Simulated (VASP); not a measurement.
SnGe (zincblende): gaps by functional in VASP

```
CELL_PARAMETERS angstrom
0.00000 3.06559 3.06559
3.06559 0.00000 3.06559
3.06559 3.06559 0.00000
ATOMIC_POSITIONS crystal
Sn 0.00000 0.00000 0.00000
Ge 0.25000 0.25000 0.25000
```

All runs share this cell. Band v is the last that the valence electrons fill when counted band by band, and c is the next. A negative gap between them is a band overlap, as in a metal.

```csv
level,gap (eV),least direct gap (eV),pressure (GPa)
PBE,-0.05,0.00,2.0
r²SCAN,0.00,0.00,-0.1
LDA,-0.17,0.00,-1.9
PBEsol,-0.12,0.00,-0.4
PBE with spin–orbit coupling,-0.19,0.00,–
```

Run times: 5 timed runs behind this (inputs of 2 atoms) took 10 to 87 s of wall time each (median 13 s), on one MPI rank of Intel Xeon 6975P-C. The hosts were shared, so the times are rough.
